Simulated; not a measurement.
Level of theory: DFT PBE, scalar-relativistic, plane waves, PAW, and for the lanthanide a 4f-in-core norm-conserving potential. All cells share a 690 eV cutoff and Γ-centred k meshes spaced about 0.3 Å⁻¹ or finer (0.25 for metals, 2π included). No spin polarisation.

Temperature and zero-point effects are left out.

Two relaxed structures of Tm2GeF2:

1.

```
Tm Ge F
1.0
    -2.06742    2.06742    5.71985
     2.06742   -2.06742    5.71985
     2.06742    2.06742   -5.71985
Tm Ge F
2 1 2
Direct
  0.25000 0.75000 0.50000
  0.00000 0.00000 0.00000
  0.75000 0.25000 0.50000
  0.44621 0.94620 0.50000
  0.05380 0.55380 0.50000
```

2.

```
Tm Ge F
1.0
     4.08337    0.00000    0.00000
    -2.04168    3.53630    0.00000
     0.00000    0.00000    6.39060
Tm Ge F
2 1 2
Direct
  0.66667 0.33333 0.24350
  0.33333 0.66667 0.75650
  0.00000 0.00000 0.00000
  0.33333 0.66667 0.40550
  0.66667 0.33333 0.59450
```

Question: Which is lower in energy, and by how much?

Answer: Cell 2 is lower, by 8 meV/atom. Cell 1 has space group I-4m2 (No. 119), 19.6 Å³/atom and no gap on its mesh; cell 2 has space group P-3m1 (No. 164), 18.5 Å³/atom and a gap of 0.42 eV. The shortest distance is 2.16 Å (Tm–F) in cell 1 and 2.24 Å (Tm–F) in cell 2. The denser one is the lower, and pressure would at first widen the difference. In cell 1, around Tm on its first site lie 2 F at 2.24 Å and 4 Ge at 2.92 Å; around Ge lie 4 Tm at 2.92 Å; F is surrounded by 3 Tm at 2.16–2.24 Å; 1 more site not described. In cell 2, Tm is surrounded by 1 F at 2.24 Å, 3 F at 2.57 Å and 3 Ge at 2.82 Å; Ge is surrounded by 6 Tm at 2.82 Å; F has 1 Tm at 2.24 Å, 3 Tm at 2.57 Å and 3 F at 2.65 Å. Both come from trial cells of a structure search, whose lowest cell (P-1, 19.1 Å³/atom) lies 17 meV/atom below the lower of the two.

For metals, differences of a few meV/atom aren't resolved. Kohn–Sham gaps at this level usually fall short of measured ones. With atoms moved at random, cell 2 (by 17 meV/atom) fell into a lower structure. Cell 1 had no clear such test and can be a saddle point. Some candidate types were left out of the draw beforehand, so a known form may be missing.

The lanthanide is trivalent by construction, without f bands, f moments or other valences.

Wall time of the runs, where recorded: PBE cell relaxation (3 runs, 5 to 10 atoms), 76 s to 4.2 min each on one thread; PBE phonon run, 7.5 min on 3 threads. They ran on AMD EPYC 9R45 (Zen 5). Launch command of the longest: `dft run input.yaml --threads 3 --pin off --max-ram 8448MiB --backend cpu --events-out ev --progress --plain --runs-dir out`. Each time covers all that its run computed. The hosts were shared, so the times are rough. The program was a development build.
